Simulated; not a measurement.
**InP: gaps at several levels of theory**

The task, for InP: read the levels at named points of the zone under several functionals.

Method: DFT PBEsol, scalar-relativistic, plane waves, PAW, unless a step's input says otherwise.

That is the level of the relaxation; later steps name their own.

2 further runs of the same task are left out: 2 set aside as unsound or not needed.

**The experiment to reproduce.**

From a printed reference work, data compilation, for a bulk crystal of InP at 1.6 K: band gap 1.4236 eV (direct).

The results are compared with them further down.

## 1. The system as given

Symmetry: F-43m, No. 216, cubic system. Conventional cell: a = 5.878 Å, b = 5.878 Å, c = 5.878 Å, α = 90.00°, β = 90.00°, γ = 90.00°. In (site symmetry -43m) has 4 P at 2.55 Å as nearest neighbours. P (site symmetry -43m) has 4 In at 2.55 Å as nearest neighbours.

As a file:

```
In P
1.0
     0.00000    2.93909    2.93909
     2.93909    0.00000    2.93909
     2.93909    2.93909    0.00000
In P
1 1
Direct
  0.00000 0.00000 0.00000
  0.25000 0.25000 0.25000
```

This cell was relaxed beforehand with the same method: volume 25.39 Å³/atom, gap on the mesh 0.57 eV.

## 2. Band edges over the whole zone

input.yaml

```yaml
crystal:
  lattice:
    - [0.0, 2.9390910317, 2.9390910317]
    - [2.9390910317, 0.0, 2.9390910317]
    - [2.9390910317, 2.9390910317, 0.0]
  atoms:
    - { symbol: In, position: [0.0, 0.0, 0.0] }
    - { symbol: P, position: [0.25, 0.25, 0.25] }
basis:
  ecutwfc: 420
kpoints:
  mp_grid: { grid: [10, 10, 10] }
  band_path: { path: [VBM, CBM], npoints: 2 }
hamiltonian:
  xc: pbesol
scf:
  occupations: { method: gaussian, width: 0.02 }
output:
  forces: true
  stress: true
  eigenvalues: true
```

Command:

```console
dft run input.yaml --threads 2 --pin off --max-ram 5120MiB --backend cpu --events-out ev --progress --plain --runs-dir out
```

Standard output, cut to the lines that bear on the results:

```text
Warning: RAYON_NUM_THREADS=2 ignored (pool sized by the plan → 2); use --threads N
[...]
Pseudopotentials: kind: paw
Pseudopotential: In, paw, valence charge 13, recommended cutoff 420 eV (normal), In.paw
Pseudopotential: P, paw, valence charge 5, recommended cutoff 420 eV (normal), P.paw
Functional definition: PBEsol
[...]
Crystal: 2 atoms, lattice volume = 50.777 Å³
Basis set: ecut = 420 eV, 965 PW (Γ), exchange–correlation on 60×60×60 points (8 copies of the dense FFT grid, shifted against one another)
Bands: 13, of which v1, the nominal top of the filled ones, is band 9 counted from 1 (8 counted from 0)
Symmetry: 24 space group operations
Space group: F-43m (ITA 216), of the structure as read, at distance tolerance 3.7e-5 Å
k-points: 47 of 1000 (time reversal used)
[...]
SCF iter   1: F=—  HF=-6265.876874 eV  |F-HF|=—  |Δ(HF+E_count)|=         —  Δρ=5.44e-3  dr2=2.69e-2  ethr=1.77e-3  ⟨swp⟩=6.7  Hψ=4254  notcnv=0
[...]
SCF iter   6: F=-6265.866989 eV  HF=-6265.866989 eV  |F-HF|=3.54e-9  |Δ(HF+E_count)|=   2.86e-7  Δρ=4.34e-6  dr2=7.66e-9  ethr=5.56e-10  ⟨swp⟩=5.0  Hψ=3251  notcnv=0
[...]
NSCF: frozen V_eff on 16 k-points
NSCF: frozen V_eff on 16 k-points
NSCF: frozen V_eff on 16 k-points
NSCF: frozen V_eff on 1 k-points
NSCF: frozen V_eff on 3 k-points
NSCF: frozen V_eff on 2 k-points
NSCF: frozen V_eff on 2 k-points
NSCF: frozen V_eff on 2 k-points
NSCF: frozen V_eff on 2 k-points
NSCF: frozen V_eff on 2 k-points
NSCF: frozen V_eff on 3 k-points
SCF converged after 6 iterations
Free energy (F): -6265.866989 eV
[...]
E sigma→0 (E₀):  -6265.866989 eV
Fermi energy:    7.066793 eV
[...]
--- Forces (eV/Å), atoms counted from 1 ---
  atom   1  In     0.00000000    -0.00000000     0.00000000
  atom   2  P     -0.00000000     0.00000000    -0.00000000
[...]
--- Stress (GPa, compression-positive) ---
        0.006657       0.000000      -0.000000
        0.000000       0.006657       0.000000
       -0.000000       0.000000       0.006657
  P = ⅓ Tr σ = 0.0067 GPa (0.067 kbar)
--- Band table (eV; the first three rows and the last of 47) ---
  k-point 0: bands = ["-7.3589", "-7.3589", "-7.3589", "-7.2078", "-7.2078", "-4.7035", "6.7816", "6.7816", "6.7816", "7.3513", "10.7941", "10.7941", "10.7941"]
[...]
```

Wall time 3.4 s (2 threads of Intel Xeon Platinum 8259CL at 2.50GHz (Skylake/Cascade Lake), shared host); peak memory 0.4 GiB.

## 3. The run at PBEsol, 250 eV and coarse mesh

input.yaml: that of step 2 with these lines changed.

```diff
@@ -9,6 +9,14 @@
 basis:
-  ecutwfc: 420
+  ecutwfc: 250
 kpoints:
-  mp_grid: { grid: [10, 10, 10] }
-  band_path: { path: [VBM, CBM], npoints: 2 }
+  mp_grid: { grid: [4, 4, 4] }
+  band_path:
+    path:
+      - [0.0, 0.0, 0.0]
+      - [-0.5, -0.5, 0.0]
+      - [-0.375, -0.375, 0.25]
+      - [-0.375, 0.0, 0.375]
+      - [0.0, 0.0, 0.5]
+      - [-0.5, -0.25, 0.25]
+    npoints: 1
 hamiltonian:
@@ -17,2 +25,3 @@
   occupations: { method: gaussian, width: 0.02 }
+  n_extra_bands: 4
 output:
```

Command:

```console
dft run input.yaml --threads 2 --pin off --max-ram 5120MiB --backend cpu --events-out ev --progress --plain --runs-dir out
```

Standard output:

```text
Warning: basis.ecutwfc = 250 eV is below the records' recommended 420 eV, and the density's cutoff is lower with it unless basis.ecutrho_ratio is high enough to keep the records' density cutoff: compare with a run at a higher cutoff
Warning: RAYON_NUM_THREADS=2 ignored (pool sized by the plan → 2); use --threads N
scf.n_extra_bands = 4 over 9 filled bands (N_el = 18.0): the run solves 13 bands
Engine: dft, x86_64-unknown-linux-gnu
[... 4 set-up lines as earlier in the session ...]
  exchange = pbesol_x
  correlation = pbesol_c
Crystal: 2 atoms, lattice volume = 50.777 Å³
Basis set: ecut = 250 eV, 459 PW (Γ), exchange–correlation on 48×48×48 points (8 copies of the dense FFT grid, shifted against one another)
Bands: 13, of which v1, the nominal top of the filled ones, is band 9 counted from 1 (8 counted from 0)
[... 2 set-up lines as earlier in the session ...]
k-points: 8 of 64 (time reversal used)
Non-local potential: In, projectors of the file, l = 0: 2, l = 1: 2, l = 2: 2, l = 3: 2
Non-local potential: P, projectors of the file, l = 0: 2, l = 1: 2, l = 2: 2
PAW form: soft (Blöchl's): semilocal exchange-correlation on the pseudo side does not see the compensation charge
PAW frozen core: In, regenerated for the run's functional, and the local potential with it (the file was generated under x = pbe(κ = 0.804, μ = 0.2195149727645171), c = pbe(β = 0.06672455060314922))
PAW frozen core: P, regenerated for the run's functional, and the local potential with it (the file was generated under x = pbe(κ = 0.804, μ = 0.2195149727645171), c = pbe(β = 0.06672455060314922))
PAW one-centre angular grid: In, 590 points (default); XC on 64 Gauss nodes
PAW one-centre angular grid: P, 110 points (default); XC on 64 Gauss nodes
Initial density: superposition of atomic densities (neutral atoms: chi_scale 0, normalization atom), corrected by the library's trained network
Initial wavefunctions: pseudopotential atomic-orbital guess
Functional: x = pbesol(κ = 0.804, μ = 0.12345679012345678), c = pbesol(β = 0.046)
SCF iter   1: F=—  HF=-6264.648414 eV  |F-HF|=—  |Δ(HF+E_count)|=         —  Δρ=1.78e-2  dr2=7.36e-2  ethr=1.77e-3  ⟨swp⟩=5.4  Hψ=633  notcnv=0
preconditioner: auto → none  [insulator: Δε(μ)=0.581 eV  Ē_g=14.518 eV  σ=0.020 eV  W_gap=1.00  n_scr=14 (ndim 8)  ℏωp=22.1 eV  f_vac=0.020  D(μ)=0.00/eV (n_scr^D=0)  ε∞_Penn≈3.3]
SCF iter   2: F=—  HF=-6264.609873 eV  |F-HF|=—  |Δ(HF+E_count)|=   3.85e-2  Δρ=4.62e-3  dr2=3.45e-3  ethr=4.09e-4  ⟨swp⟩=2.1  Hψ=276  notcnv=0
SCF iter   3: F=—  HF=-6264.609378 eV  |F-HF|=—  |Δ(HF+E_count)|=   4.95e-4  Δρ=1.73e-3  dr2=4.64e-4  ethr=1.92e-5  ⟨swp⟩=3.0  Hψ=172  notcnv=0
SCF iter   4: F=—  HF=-6264.609511 eV  |F-HF|=—  |Δ(HF+E_count)|=   1.33e-4  Δρ=4.54e-4  dr2=1.55e-4  ethr=2.58e-6  ⟨swp⟩=2.0  Hψ=193  notcnv=0
SCF iter   5: F=—  HF=-6264.609468 eV  |F-HF|=—  |Δ(HF+E_count)|=   4.28e-5  Δρ=8.67e-5  dr2=2.95e-6  ethr=8.59e-7  ⟨swp⟩=2.5  Hψ=158  notcnv=0
SCF iter   6: F=—  HF=-6264.609467 eV  |F-HF|=—  |Δ(HF+E_count)|=   4.82e-7  Δρ=6.86e-6  dr2=2.98e-8  ethr=5.56e-10  ⟨swp⟩=5.1  Hψ=565  notcnv=0
SCF iter   7: F=-6264.609467 eV  HF=-6264.609467 eV  |F-HF|=4.57e-10  |Δ(HF+E_count)|=   1.53e-9  Δρ=1.11e-6  dr2=6.80e-10  ethr=1.66e-10  ⟨swp⟩=2.0  Hψ=330  notcnv=0
SCF 1 converged in 7 iterations: F = -6264.609467 eV  dr2 = 6.80e-10
NSCF: frozen V_eff on 6 k-points
SCF converged after 7 iterations
Free energy (F): -6264.609467 eV
Harris-Foulkes:  -6264.609467 eV  (|F-HF|=4.57e-10)
Internal energy: -6264.609467 eV  (E = F + TS)
E sigma→0 (E₀):  -6264.609467 eV
Fermi energy:    7.136426 eV
--- Per-component energies (eV) ---
  E_band       = -57.183891
  E_kinetic    = 321.366432
  E_local      = -1402.121939  (includes V_loc(G=0)·N_el)
  E_nonlocal   = 395.127466
  E_hartree    = 550.236960
  E_xc         = -275.578607
  E_vxc        = -161.817954  (∫ρ·V_xc dr)
  E_paw        = -4636.781979  (= ΣΔE_a)
  E_vpaw       = -310.211437  (= ΣTr[D̂ρ^β])
  E_aug_tail   = 0.000330  (compensation charges beyond the density's cutoff)
  E_ewald      = -1217.140128
  E_core_change = 0.281999  (= ΣΔE_core)
  E_smearing   = -0.000000  (= −TS)
  E_closure    = 0.000000  (closes the sum)
  Σ components = -6264.609467   (vs F -6264.609467, Δ=0.00e0)
--- Forces (eV/Å), atoms counted from 1 ---
  atom   1  In     0.00000000    -0.00000000    -0.00000000
  atom   2  P     -0.00000000     0.00000000     0.00000000
  max |Σ_I F_I| component: 3.70e-17 eV/Å
--- Stress (GPa, compression-positive) ---
        0.188552       0.000000      -0.000000
       -0.000000       0.188552       0.000000
        0.000000       0.000000       0.188552
  P = ⅓ Tr σ = 0.1886 GPa (1.886 kbar)
--- Band table (eV; the first three rows and the last of 8) ---
  k-point 0: bands = ["-7.5784", "-7.5784", "-7.5784", "-7.4227", "-7.4227", "-4.6181", "6.8292", "6.8292", "6.8292", "7.4430", "10.8734", "10.8734", "10.8734"]
  k-point 1: bands = ["-7.6407", "-7.5604", "-7.5604", "-7.4487", "-7.4487", "-3.9529", "3.3592", "6.2708", "6.2708", "8.5181", "11.5634", "11.5634", "12.0369"]
  k-point 2: bands = ["-7.7093", "-7.5715", "-7.5715", "-7.4131", "-7.4131", "-2.8989", "1.0623", "5.8590", "5.8590", "8.2141", "11.5520", "11.5520", "13.7493"]
  k-point 7: bands = ["-7.7217", "-7.5400", "-7.5022", "-7.4760", "-7.4330", "-2.1593", "1.1695", "3.8588", "3.9050", "11.0075", "11.1116", "12.3077", "12.9191"]
```

Wall time 0.74 s (2 threads of Intel Xeon Platinum 8259CL at 2.50GHz (Skylake/Cascade Lake), shared host); peak memory 0.33 GiB.

Levels at named points, in eV from the top of the last band filled by count:

| point | band 7 | band 8 | band 9 | band 10 | band 11 | band 12 |
| --- | --- | --- | --- | --- | --- | --- |
| Γ | 0.00 | 0.00 | 0.00 | 0.61 | 4.04 | 4.04 |
| X | -5.81 | -2.32 | -2.32 | 1.64 | 2.13 | 9.03 |
| U | -5.66 | -3.32 | -1.94 | 2.24 | 4.29 | 7.41 |
| K | -5.66 | -3.32 | -1.94 | 2.24 | 4.29 | 7.41 |
| L | -5.77 | -0.97 | -0.97 | 1.38 | 4.72 | 4.72 |
| W | -5.66 | -2.97 | -2.92 | 4.18 | 4.28 | 5.48 |

## 4. Levels with LDA

input.yaml: that of step 3 with these lines changed.

```diff
@@ -9,5 +9,5 @@
 basis:
-  ecutwfc: 250
+  ecutwfc: 420
 kpoints:
-  mp_grid: { grid: [4, 4, 4] }
+  mp_grid: { grid: [10, 10, 10] }
   band_path:
@@ -22,3 +22,3 @@
 hamiltonian:
-  xc: pbesol
+  xc: lda
 scf:
```

Command:

```console
dft run input.yaml --threads 2 --pin off --max-ram 5120MiB --backend cpu --events-out ev --progress --plain --runs-dir out
```

Standard output, cut to the lines that bear on the results:

```text
Warning: RAYON_NUM_THREADS=2 ignored (pool sized by the plan → 2); use --threads N
scf.n_extra_bands = 4 over 9 filled bands (N_el = 18.0): the run solves 13 bands
[...]
[... 3 set-up lines as earlier in the session ...]
Functional definition: SPW92
[...]
Crystal: 2 atoms, lattice volume = 50.777 Å³
Basis set: ecut = 420 eV, 965 PW (Γ)
Bands: 13, of which v1, the nominal top of the filled ones, is band 9 counted from 1 (8 counted from 0)
[... 2 set-up lines as earlier in the session ...]
k-points: 47 of 1000 (time reversal used)
[...]
SCF iter   1: F=—  HF=-6183.558502 eV  |F-HF|=—  |Δ(HF+E_count)|=         —  Δρ=8.20e-3  dr2=3.71e-2  ethr=1.77e-3  ⟨swp⟩=6.3  Hψ=4171  notcnv=0
[...]
SCF iter   6: F=-6183.545227 eV  HF=-6183.545227 eV  |F-HF|=8.17e-9  |Δ(HF+E_count)|=   2.37e-8  Δρ=4.84e-6  dr2=1.21e-8  ethr=5.56e-10  ⟨swp⟩=7.1  Hψ=3257  notcnv=0
[...]
NSCF: frozen V_eff on 6 k-points
SCF converged after 6 iterations
Free energy (F): -6183.545227 eV
[...]
E sigma→0 (E₀):  -6183.545227 eV
Fermi energy:    6.847785 eV
[...]
--- Forces (eV/Å), atoms counted from 1 ---
  atom   1  In     0.00000000    -0.00000000    -0.00000000
  atom   2  P     -0.00000000     0.00000000    -0.00000000
[...]
--- Stress (GPa, compression-positive) ---
       -1.762184       0.000000      -0.000000
       -0.000000      -1.762184       0.000000
       -0.000000       0.000000      -1.762184
  P = ⅓ Tr σ = -1.7622 GPa (-17.622 kbar)
--- Band table (eV; the first three rows and the last of 47) ---
  k-point 0: bands = ["-7.5253", "-7.5253", "-7.5253", "-7.3743", "-7.3743", "-4.8677", "6.6300", "6.6300", "6.6300", "7.0645", "10.5889", "10.5889", "10.5889"]
[...]
```

Wall time 2.5 s (2 threads of Intel Xeon Platinum 8259CL at 2.50GHz (Skylake/Cascade Lake), shared host); peak memory 0.4 GiB.

Levels at named points, in eV from the top of the last band filled by count:

| point | band 7 | band 8 | band 9 | band 10 | band 11 | band 12 |
| --- | --- | --- | --- | --- | --- | --- |
| Γ | 0.00 | 0.00 | 0.00 | 0.43 | 3.96 | 3.96 |
| X | -5.84 | -2.33 | -2.33 | 1.62 | 2.12 | 8.93 |
| U | -5.69 | -3.32 | -1.95 | 2.21 | 4.25 | 7.34 |
| K | -5.69 | -3.32 | -1.95 | 2.21 | 4.25 | 7.34 |
| L | -5.79 | -0.98 | -0.98 | 1.29 | 4.70 | 4.70 |
| W | -5.69 | -2.97 | -2.93 | 4.18 | 4.23 | 5.38 |

## 5. The run at PBE0

input.yaml: that of step 4 with these lines changed.

```diff
@@ -11,3 +11,3 @@
 kpoints:
-  mp_grid: { grid: [10, 10, 10] }
+  mp_grid: { grid: [6, 6, 6] }
   band_path:
@@ -22,9 +22,7 @@
 hamiltonian:
-  xc: lda
+  xc: pbe0
 scf:
-  occupations: { method: gaussian, width: 0.02 }
+  occupations: { method: fixed }
   n_extra_bands: 4
 output:
-  forces: true
-  stress: true
   eigenvalues: true
```

Command:

```console
dft run input.yaml --threads 2 --pin off --max-ram 5120MiB --backend cpu --events-out ev --progress --plain --runs-dir out
```

Standard output:

```text
Warning: RAYON_NUM_THREADS=2 ignored (pool sized by the plan → 2); use --threads N
scf.n_extra_bands = 4 over 9 filled bands (N_el = 18.0): the run solves 13 bands
[... 4 set-up lines as earlier in the session ...]
Functional definition: PBE0
  parameter a = 0.25
  parameter kappa = 0.804
  parameter beta = 0.06672455060314922
  exchange = (1 - a)*pbe_x(kappa = kappa, mu = beta*pi^2/3) + a*exact_x
  correlation = pbe_c(beta = beta)
davidson cushion auto → on  (no smearing: the cushion is to keep the highest requested band from converging to the state above it; pin scf.eigensolver.cushion to override)
Crystal: 2 atoms, lattice volume = 50.777 Å³
Basis set: ecut = 420 eV, 965 PW (Γ)
Bands: 13, of which v1, the nominal top of the filled ones, is band 9 counted from 1 (8 counted from 0)
[... 2 set-up lines as earlier in the session ...]
k-points: 16 of 216 (time reversal used)
[... 9 set-up lines as earlier in the session ...]
Functional: x = pbe(κ = 0.804, μ = 0.2195149727645171), c = pbe(β = 0.06672455060314922), warm-up for x = 0.75 pbe(κ = 0.804, μ = 0.2195149727645171) + 0.25 exact, c = pbe(β = 0.06672455060314922)
SCF iter   1: F=—  HF=-6353.978613 eV  |F-HF|=—  |Δ(HF+E_count)|=         —  Δρ=2.06e-3  dr2=4.57e-3  ethr=1.77e-3  ⟨swp⟩=8.0  Hψ=1062  notcnv=0
preconditioner: auto → none  [insulator: Δε(μ)=0.654 eV  Ē_g=14.741 eV  n_scr=14 (ndim 8)  ℏωp=22.1 eV  f_vac=0.021]
iter 2 solved again at ethr=1.24e-6 eV; its pass at ethr=2.54e-5 eV (dr2=2.23e-4 eV) is discarded
SCF iter   2: F=—  HF=-6353.977912 eV  |F-HF|=—  |Δ(HF+E_count)|=   7.00e-4  Δρ=5.32e-4  dr2=2.28e-4  ethr=1.24e-6  ⟨swp⟩=3.0  Hψ=1244  notcnv=0
SCF iter   3: F=-6353.977932 eV  HF=-6353.977902 eV  |F-HF|=2.95e-5  |Δ(HF+E_count)|=   9.77e-6  Δρ=1.95e-4  dr2=2.57e-5  ethr=1.24e-6  ⟨swp⟩=3.0  Hψ=551  notcnv=0
SCF 1 stopped early in 3 iterations: F = -6353.977932 eV  dr2 = 2.57e-5
Initial density: handed on by an earlier stage of this run
Initial wavefunctions: those handed on with the density
Functional: x = 0.75 pbe(κ = 0.804, μ = 0.2195149727645171) + 0.25 exact, c = pbe(β = 0.06672455060314922)
Frozen-core exchange: fock
SCF iter   1: F=—  HF=-6357.975839 eV  |F-HF|=—  |Δ(HF+E_count)|=         —  Δρ=4.96e-3  dr2=7.43e-3  ethr=1.43e-6  ⟨swp⟩=7.3  Hψ=1235  notcnv=0
preconditioner: auto → none  [insulator: Δε(μ)=1.954 eV  Ē_g=17.526 eV  n_scr=14 (ndim 8)  ℏωp=22.1 eV  f_vac=0.019]
SCF iter   2: F=—  HF=-6357.974156 eV  |F-HF|=—  |Δ(HF+E_count)|=   1.68e-3  Δρ=1.64e-3  dr2=2.17e-3  ethr=1.43e-6  ⟨swp⟩=4.0  Hψ=807  notcnv=0
SCF iter   3: F=—  HF=-6357.982078 eV  |F-HF|=—  |Δ(HF+E_count)|=   7.92e-3  Δρ=1.25e-3  dr2=5.37e-4  ethr=1.43e-6  ⟨swp⟩=4.1  Hψ=876  notcnv=0
SCF iter   4: F=—  HF=-6357.981969 eV  |F-HF|=—  |Δ(HF+E_count)|=   1.09e-4  Δρ=1.98e-4  dr2=4.88e-5  ethr=1.43e-6  ⟨swp⟩=2.2  Hψ=484  notcnv=0
SCF iter   5: F=—  HF=-6357.982156 eV  |F-HF|=—  |Δ(HF+E_count)|=   1.87e-4  Δρ=1.52e-4  dr2=9.25e-6  ethr=9.54e-8  ⟨swp⟩=4.1  Hψ=706  notcnv=0
SCF iter   6: F=-6357.982155 eV  HF=-6357.982155 eV  |F-HF|=1.22e-8  |Δ(HF+E_count)|=   1.67e-6  Δρ=1.87e-5  dr2=2.05e-6  ethr=4.05e-8  ⟨swp⟩=2.0  Hψ=480  notcnv=0
SCF 2 stopped early in 6 iterations: F = -6357.982155 eV  dr2 = 2.05e-6
hybrid outer 1: dexx = +9.431e-3 eV, tail = 1.06e-5 eV
Frozen-core exchange: fock
SCF iter   1: F=—  HF=-6357.982082 eV  |F-HF|=—  |Δ(HF+E_count)|=         —  Δρ=3.15e-5  dr2=5.28e-7  ethr=2.96e-7  ⟨swp⟩=2.8  Hψ=507  notcnv=0
preconditioner: auto → none  [insulator: Δε(μ)=2.057 eV  Ē_g=17.505 eV  n_scr=14 (ndim 8)  ℏωp=22.1 eV  f_vac=0.017]
iter 2 solved again at ethr=1.23e-10 eV; its pass at ethr=2.53e-9 eV (dr2=2.22e-8 eV) is discarded
SCF iter   2: F=-6357.982082 eV  HF=-6357.982082 eV  |F-HF|=7.01e-9  |Δ(HF+E_count)|=   6.53e-8  Δρ=9.29e-6  dr2=8.27e-8  ethr=1.23e-10  ⟨swp⟩=2.8  Hψ=1287  notcnv=0
SCF 3 converged in 2 iterations: F = -6357.982082 eV  dr2 = 8.27e-8
hybrid outer 2: dexx = +2.614e-7 eV, tail = 1.77e-7 eV, Δε = 2.19e-3 eV (about 3.72e-4 eV left of the loop's levels)
the search or the solves at the SCF's close seem to have found levels that the self-consistency loop had missed (the run counts 1). By its estimate they hold under 1e-12 electrons; where the run keeps them, the occupations were computed again with them
NSCF: frozen V_eff on 6 k-points
hybrid SCF converged: 2 outer / 8 inner (+3 warm-up), last move |dexx| = 2.61e-7 eV, tail = 1.77e-7 eV
Stability not checked: this state was not tested for a lower state beside it, because the functional holds exact exchange (a hybrid, or Hartree-Fock), whose exchange loop this test does not read (fock_operator; see scf.lower_state_search)
Free energy (F): -6357.982082 eV
Frozen-core exchange: fock
Harris-Foulkes:  -6357.982082 eV  (|F-HF|=7.01e-9)
Internal energy: -6357.982082 eV  (E = F + TS)
E sigma→0 (E₀):  -6357.982082 eV
Fermi energy:    6.136870 eV
--- Per-component energies (eV) ---
  E_band       = -89.537647
  E_kinetic    = 313.569385
  E_local      = -1404.237692  (includes V_loc(G=0)·N_el)
  E_nonlocal   = 401.025671
  E_hartree    = 555.205192
  E_xc         = -212.640466
  E_vxc        = -123.515684  (∫ρ·V_xc dr)
  E_exx        = -47.864664  (= α·E_x^exact, valence–valence)
  E_paw        = -4746.351419  (= ΣΔE_a)
  E_vpaw       = -291.058903  (= ΣTr[D̂ρ^β])
  E_aug_tail   = 0.000030  (compensation charges beyond the density's cutoff)
  E_ewald      = -1217.140128
  E_core_change = 0.452009  (= ΣΔE_core)
  E_smearing   = -0.000000  (= −TS)
  E_closure    = 0.000000  (closes the sum)
  Σ components = -6357.982082   (vs F -6357.982082, Δ=0.00e0)
--- Band table (eV; the first three rows and the last of 16) ---
  k-point 0: bands = ["-9.8645", "-9.8645", "-9.8645", "-9.7033", "-9.7033", "-6.6421", "6.1369", "6.1369", "6.1369", "8.1946", "11.7284", "11.7284", "11.7284"]
  k-point 1: bands = ["-9.8934", "-9.8522", "-9.8522", "-9.7032", "-9.7032", "-6.3064", "3.8268", "5.8067", "5.8067", "9.3199", "12.1397", "12.2044", "12.2044"]
  k-point 2: bands = ["-9.9480", "-9.8322", "-9.8322", "-9.6979", "-9.6979", "-5.4378", "1.1283", "5.2824", "5.2824", "9.1827", "12.5533", "12.5533", "14.0550"]
  k-point 15: bands = ["-10.0174", "-9.7923", "-9.7680", "-9.7324", "-9.6837", "-4.0305", "-0.0279", "3.0396", "3.0930", "10.7879", "11.2988", "14.6162", "14.8863"]
```

Run time: 74 s. Hardware: 2 threads of Intel Xeon Platinum 8259CL at 2.50GHz (Skylake/Cascade Lake), shared host; peak memory 1.6 GiB.

Levels at named points, in eV from the top of the last band filled by count:

| point | band 7 | band 8 | band 9 | band 10 | band 11 | band 12 |
| --- | --- | --- | --- | --- | --- | --- |
| Γ | 0.00 | 0.00 | 0.00 | 2.06 | 5.59 | 5.59 |
| X | -6.30 | -2.56 | -2.56 | 3.03 | 3.66 | 11.06 |
| U | -6.13 | -3.64 | -2.14 | 3.71 | 5.96 | 9.22 |
| K | -6.13 | -3.64 | -2.14 | 3.71 | 5.96 | 9.22 |
| L | -6.30 | -1.07 | -1.07 | 2.88 | 6.34 | 6.34 |
| W | -6.11 | -3.27 | -3.19 | 5.72 | 6.08 | 7.18 |

[end of part 1 of 2]
